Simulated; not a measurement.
Space group Cmcm (No. 63). a = 13.206 Å, b = 6.738 Å, c = 6.168 Å, α = 90.00°, β = 90.00°, γ = 90.00°
| atom | site | symmetry | x | y | z |
| --- | --- | --- | --- | --- | --- |
| Mg | 8g | ..m | 0.6330 | 0.1744 | 0.2500 |
| Mg | 4a | 2/m.. | 0.0000 | 0.0000 | 0.0000 |
| Te | 8g | ..m | 0.8477 | 0.7452 | 0.7500 |
| O | 4c | m2m | 0.0000 | 0.8106 | 0.2500 |

Equation of state of this Mg₃Te₂O structure (not necessarily the ground state), with shape and atoms relaxed at each volume where symmetry leaves them free. Level of theory: DFT PBE, scalar-relativistic, plane waves, PAW.

Cutoff 420 eV; k points 6×6×6 on the computed 12-atom cell (Γ-centred); Gaussian smearing, width 0.02 eV; no spin polarisation.

```csv
V (Å³/atom),E − E(largest V) (meV/atom),P (GPa),gap on mesh (eV)
20.813,22.11,5.57,1.80
21.499,2.87,3.47,1.83
22.185,-7.96,1.63,1.82
22.871,-11.43,0.03,1.67
23.558,-8.50,-1.37,1.50
24.244,0.00,-2.58,1.34
```

Task: Fit a third-order Birch–Murnaghan equation, E = E0 + (9V0B0/16)·[(x − 1)³B0' + (x − 1)²(6 − 4x)] with x = (V0/V)^(2/3), to E(V).

Result: V0 = 22.89 Å³/atom, B0 = 50 GPa, B0' = 3.6.

Spin-orbit coupling is left out, which matters for the bands of heavy elements.

The cell was found from a proposed guess, not taken from experiment.

Time and hardware: of two of the runs behind this (PBE cell relaxation; inputs of 12 atoms), the shorter took 88 s of wall time and the longer 12 min, on one thread of Arm Neoverse V1. Launch command: `dft run input.yaml --threads 1 --pin off --max-ram 2560MiB --backend cpu --events-out ev --progress --plain --runs-dir out`. The hosts were shared with other jobs. The program was a development build.
